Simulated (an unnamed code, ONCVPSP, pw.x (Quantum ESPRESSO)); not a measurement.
From atom to crystal: ONCV potential for platinum

```json
{"Element": "platinum", "Generator": "ONCVPSP 4.0.1", "Type": "optimised norm-conserving Vanderbilt (ONCV)", "Functional": "PBE", "Relativity": "scalar-relativistic", "Frozen core": "[Kr] 4d10 4f14", "Valence charge": "18", "Reference configuration": "5s2 5p6 5d9 6s1", "Partial waves": "5s+6s: rc 1.80 bohr, ncon 4, nbas 8, qcut 5.1 1/bohr, 2 projectors; 5p: rc 1.90 bohr, ncon 4, nbas 7, qcut 8.6 1/bohr, 2 projectors, debl 1.5 Ha; 5d: rc 2.25 bohr, ncon 4, nbas 9, qcut 5.6 1/bohr, 1 projector", "Local potential": "polynomial inside 1.30 bohr (lpopt 5, dvloc0 0 Ha)", "Core correction": "Teter function, fcfact 3.25, rcfact 1.15"}
```

In the p channel the program set the typed energies aside and used -2.059, 0.250 Ha.

Atomic tests: cutoffs needed: 15 Ha and 38 Ha (the cutoffs (Ha) at which the residual kinetic energy of the hardest occupied pseudo-wave falls to 1 and 0.1 mHa per electron); ghost test: no bound ghost flagged; GHOST(+) flagged for s at 125.2 eV; largest excitation error: +39 meV (all-electron minus pseudo) for 5s2 5p6 5d6 6s0, out of 4 test configurations.

Crystal test: fcc Pt in pw.x 7.5, no spin, 14³ k-points, Fermi–Dirac smearing 0.01 Ry, cutoffs 90/360 Ry. The reference is all-electron LAPW (unnamed code) with the same functional, mesh and smearing; V0 and B0 come from Birch–Murnaghan fits to the pressures at five volumes. Errors are pseudo minus all-electron; Δ is the rms difference of the E(V) curves that follow from these fits, minima aligned, over ±6 % about the mean V0. Mesh and smearing are coarse, so the numbers serve the comparison and aren't converged zero-temperature values; the lattice is a test structure that the element need not adopt.

```
V (Å³/atom)  P all-electron (GPa)  P pseudo (GPa)
     14.858                 15.18           13.79
     15.249                  7.27            6.01
     15.640                  0.53           -0.62
     16.031                 -5.20           -6.25
     16.422                -10.06          -11.03
```

All-electron: a0 = 3.973 Å (V0 = 15.67 Å³/atom), B0 = 245.3 GPa.

Pseudopotential: mean pressure error (GPa): -1.16; a0 (Å): 3.966; a0 error (%): -0.16; B0 error (%): +0.8; Δ (meV/atom): 4.0.

Task: At the middle volume, how do free energy and pressure move when the wave cutoff is lowered (ecutrho kept at four times it)?

Result:

| cutoff (Ry) | shift of F (meV/atom) | shift of P (GPa) |
| --- | --- | --- |
| 40 | +19.8 | -0.42 |
| 54 | +9.2 | -0.06 |
| 72 | +4.2 | +0.03 |

Input at the middle volume:

```
&control
  calculation='scf', prefix='x', pseudo_dir='./', outdir='./tmp', tstress=.true., disk_io='none'
/
&system
  ibrav=0, nat=1, ntyp=1, ecutwfc=90, ecutrho=360, nbnd=17,
  occupations='smearing', smearing='fd', degauss=0.01
/
&electrons
  conv_thr=1e-09, mixing_beta=0.4, electron_maxstep=70
/
ATOMIC_SPECIES
Pt 1.0 Pt.UPF
CELL_PARAMETERS angstrom
  0.00000000 1.98488607 1.98488607
  1.98488607 0.00000000 1.98488607
  1.98488607 1.98488607 0.00000000
ATOMIC_POSITIONS crystal
Pt 0.0000 0.0000 0.0000
K_POINTS automatic
14 14 14 0 0 0
```

```bash
pw.x < Pt.scf.in > Pt.scf.out
```

Lines of the output:

```
Message from routine setup:
     using ibrav=0 with symmetry is DISCOURAGED, use correct ibrav instead
     lattice parameter (alat)  =       5.3046  a.u.
     unit-cell volume          =     105.5440 (a.u.)^3
     number of electrons       =        18.00
     number of Kohn-Sham states=           17
     kinetic-energy cutoff     =      90.0000  Ry
     charge density cutoff     =     360.0000  Ry
     scf convergence threshold =      1.0E-09
     Exchange-correlation= PBE
     number of k points=   104  Fermi-Dirac smearing, width (Ry)=  0.0100
     iteration #  1     ecut=    90.00 Ry     beta= 0.40
     total energy              =    -247.14240686 Ry
     estimated scf accuracy    <       0.07417444 Ry
     iteration #  2     ecut=    90.00 Ry     beta= 0.40
     total energy              =    -247.15090708 Ry
     estimated scf accuracy    <       0.00358593 Ry
     iteration #  3     ecut=    90.00 Ry     beta= 0.40
     total energy              =    -247.15110038 Ry
     estimated scf accuracy    <       0.00052704 Ry
     iteration #  4     ecut=    90.00 Ry     beta= 0.40
     total energy              =    -247.15113886 Ry
     estimated scf accuracy    <       0.00000833 Ry
     iteration #  5     ecut=    90.00 Ry     beta= 0.40
     total energy              =    -247.15114159 Ry
     estimated scf accuracy    <       0.00000188 Ry
     iteration #  6     ecut=    90.00 Ry     beta= 0.40
     total energy              =    -247.15114169 Ry
     estimated scf accuracy    <       0.00000002 Ry
     iteration #  7     ecut=    90.00 Ry     beta= 0.40
     total energy              =    -247.15114169 Ry
     estimated scf accuracy    <          1.9E-09 Ry
     iteration #  8     ecut=    90.00 Ry     beta= 0.40
     the Fermi energy is    22.5281 ev
!    total energy              =    -247.15114169 Ry
     estimated scf accuracy    <          1.6E-10 Ry
     smearing contrib. (-TS)   =      -0.00676536 Ry
     The total energy is F=E-TS. E is the sum of the following terms:
     one-electron contribution =     -57.31759549 Ry
     hartree contribution      =      39.29366515 Ry
     xc contribution           =     -31.10145692 Ry
     ewald contribution        =    -198.01898907 Ry
     convergence has been achieved in   8 iterations
          total   stress  (Ry/bohr**3)                   (kbar)     P=       -6.17
     Message from routine punch:
     Nothing written, as per user request (disk_io='none')
```

The run at the middle volume (104 k-points, 8 iterations) took about 79 s on one core of a shared host (Intel(R) Xeon(R) Processor @ 2.60GHz, 24 threads, 32 GiB, load 21).
